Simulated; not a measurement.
Computed with an electronic-structure code, DFT PBE, scalar-relativistic, plane waves, PAW. All cells share a 420 eV cutoff and Γ-centred k meshes spaced at most about 0.3 Å⁻¹ (about 0.25 or finer for metals, 2π included). No spin polarisation.

These are static total energies at zero pressure.

Compare these two cells of Ti₂RuC₃, each relaxed at this level.

1.

```yaml
crystal:
  lattice:
    - [-1.52726, 1.52726, 6.44823]
    - [1.52726, -1.52726, 6.44823]
    - [1.52726, 1.52726, -6.44823]
  atoms:
    - { symbol: Ti, position: [0.66765, 0.66765, 0.00000] }
    - { symbol: Ti, position: [0.33235, 0.33235, 0.00000] }
    - { symbol: Ru, position: [0.00000, 0.00000, 0.00000] }
    - { symbol: C, position: [0.83326, 0.83326, 0.00000] }
    - { symbol: C, position: [0.16674, 0.16674, 0.00000] }
    - { symbol: C, position: [0.50000, 0.50000, 0.00000] }
```

2.

```yaml
crystal:
  lattice:
    - [3.10830, 0.00000, 0.00000]
    - [-1.55415, 2.69187, 0.00000]
    - [0.00000, 0.00000, 7.21988]
  atoms:
    - { symbol: Ti, position: [0.33333, 0.66667, 0.67332] }
    - { symbol: Ti, position: [0.66667, 0.33333, 0.32668] }
    - { symbol: Ru, position: [0.00000, 0.00000, 0.00000] }
    - { symbol: C, position: [0.00000, 0.00000, 0.50000] }
    - { symbol: C, position: [0.33333, 0.66667, 0.15981] }
    - { symbol: C, position: [0.66667, 0.33333, 0.84019] }
```

Question: Which arrangement of the elements on these sites is preferred, and by what margin?

Answer: Cell 2 is lower, by 17 meV/atom. The two share one framework of sites and differ in which element sits where. Cell 1 has Ti and Ru ordered on rock salt sites, space group I4/mmm (No. 139), 10.0 Å³/atom and no gap on its mesh; cell 2 has Ti and Ru ordered on rock salt sites, space group P-3m1 (No. 164), 10.1 Å³/atom and no gap. Counting C atoms around Ru and Ti (those within 1.25 times the shortest such distance or 1.15 times the sum of covalent radii), cell 1 and cell 2 both have Ti 6, Ru 6. In cell 1, Ti has 6 C at 2.14–2.16 Å, 8 Ti at 3.03–3.05 Å and 4 Ru at 3.06 Å; Ru is surrounded by 6 C at 2.15–2.16 Å, 4 Ru at 3.05 Å and 8 Ti at 3.06 Å; around C on a site of symmetry 4mm lie 5 Ti at 2.14–2.16 Å and 1 Ru at 2.15 Å; 1 more site not described. In cell 2, Ti is surrounded by 6 C at 2.16–2.19 Å and 3 Ru at 2.96 Å; Ru has 6 C at 2.13 Å and 6 Ti at 2.96 Å; C on a site of symmetry -3m has 6 Ti at 2.19 Å; 1 more site not described. Both come from invented guesses.

The k mesh leaves some 4 meV/atom of noise in the energy of each metallic cell. Cells relaxed within their symmetry can be saddle points.
